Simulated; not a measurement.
**Ordered cells of (Sc,La)N on the wurtzite lattice**

Small ordered supercells, each relaxed with r2SCAN in a PAW code; x is the share of La. They stand for particular orderings, not for the random alloy. All cells are spin-unpolarised, without nuclear motion, and some may be hypothetical.

- LaSc₃N₄ (Pm, 8 atoms): space group Pm (No. 6), monoclinic; a = 5.291 Å, b = 3.682 Å, c = 6.517 Å, β = 90.3° in the conventional setting, 15.87 Å³ an atom. Sc has 4 N at 2.08–2.24 Å; Sc has 4 N at 2.06–2.20 Å; Sc has 4 N at 2.04–2.16 Å; La has 4 N at 2.31–2.53 Å; N has 3 Sc at 2.08–2.11 Å and 1 La at 2.40 Å; N has 2 Sc at 2.04–2.06 Å and 2 La at 2.31 Å; N has 4 Sc at 2.16–2.17 Å; N has 3 Sc at 2.20–2.24 Å and 1 La at 2.53 Å.
- LaScN₂ (P3m1, 4 atoms): it is trigonal, P3m1 (No. 156); conventional cell a = 3.820 Å, c = 5.720 Å, 18.07 Å³ an atom. Sc has 4 N at 2.04–2.24 Å; La has 4 N at 2.32–2.57 Å; N has 1 Sc at 2.04 Å and 3 La at 2.32 Å; N has 3 Sc at 2.24 Å and 1 La at 2.57 Å.
- LaScN₂ (Pmn2_1, 8 atoms): the symmetry is Pmn2_1 (No. 31, orthorhombic); conventional cell a = 3.755 Å, b = 6.767 Å, c = 5.504 Å, 17.48 Å³ an atom. Sc has 4 N at 2.09–2.17 Å; La has 4 N at 2.38–2.56 Å; N has 3 Sc at 2.09–2.17 Å and 1 La at 2.47 Å; N has 1 Sc at 2.12 Å and 3 La at 2.38–2.56 Å.
- La₃ScN₄ (P3m1, 8 atoms): space group P3m1 (No. 156), trigonal; a = 4.002 Å, c = 11.579 Å in the conventional setting, 20.08 Å³ an atom. Sc has 4 N at 2.00–2.33 Å; La has 4 N at 2.39–2.51 Å; La has 4 N at 2.38–2.54 Å; La has 4 N at 2.39–2.49 Å; N has 1 Sc at 2.00 Å and 3 La at 2.38 Å; N has 4 La at 2.39–2.51 Å; N has 4 La at 2.39–2.54 Å; N has 3 Sc at 2.33 Å and 1 La at 2.49 Å.

d is direct, i indirect.
```csv
cell,x,volume (Å³/atom),"gap, PBE (eV)","gap, r2SCAN (eV)","gap, HSE06 (eV)"
"LaSc3N4 (Pm, 8 atoms)",0.250,15.87,1.85 i (E → D–B (0.10)),2.15 i (E → D–B (0.13)),2.84 i (E → D)
"LaScN2 (P3m1, 4 atoms)",0.500,18.07,1.99 i (M → Γ),2.35 i (M → Γ),3.01 i (M → Γ)
"LaScN2 (Pmn2_1, 8 atoms)",0.500,17.48,1.63 i (R → S–Y (0.30)),1.92 i (R → S–Y (0.30)),2.56 i (R → S–Y (0.30))
"La3ScN4 (P3m1, 8 atoms)",0.750,20.08,1.35 i (H → Γ),1.69 i (H → Γ),2.39 i (H → Γ)
```

**Question.** Which of the orderings at x = 0.500 has the lowest r2SCAN energy?

**Answer.** LaScN₂ (Pmn2_1, 8 atoms); above it LaScN₂ (P3m1, 4 atoms) by 62 meV an atom.

Spin-orbit coupling is left out.

Where an edge lies off the special points, it is a point of the mesh or the k point where a search put PBE's edge or least direct gap, reused for the other functionals, whose own edges may lie a little apart.

The meshes of the hybrids are coarse, so their gaps aren't converged to the digits shown.

Wall times with 4 to 8 atoms in the input: PBE band structure (4 runs), 4.5 to 24 s each; r2SCAN single point (4 runs), 7.1 to 34 s each; r2SCAN relaxation (4 runs), 20 s to 1.8 min each; PBE relaxation (4 runs), 15 s to 2 min each; HSE06 single point (4 runs), 93 s to 2.5 min each. They ran on 2 to 4 threads of various Arm Neoverse and Intel Xeon processors. Launch command of the longest: `dft run input.yaml --threads 4 --pin off --max-ram 6451MiB --backend cpu --events-out ev --progress --plain --runs-dir out`. This isn't a like-for-like benchmark. The hosts were shared, and the program was a development build.
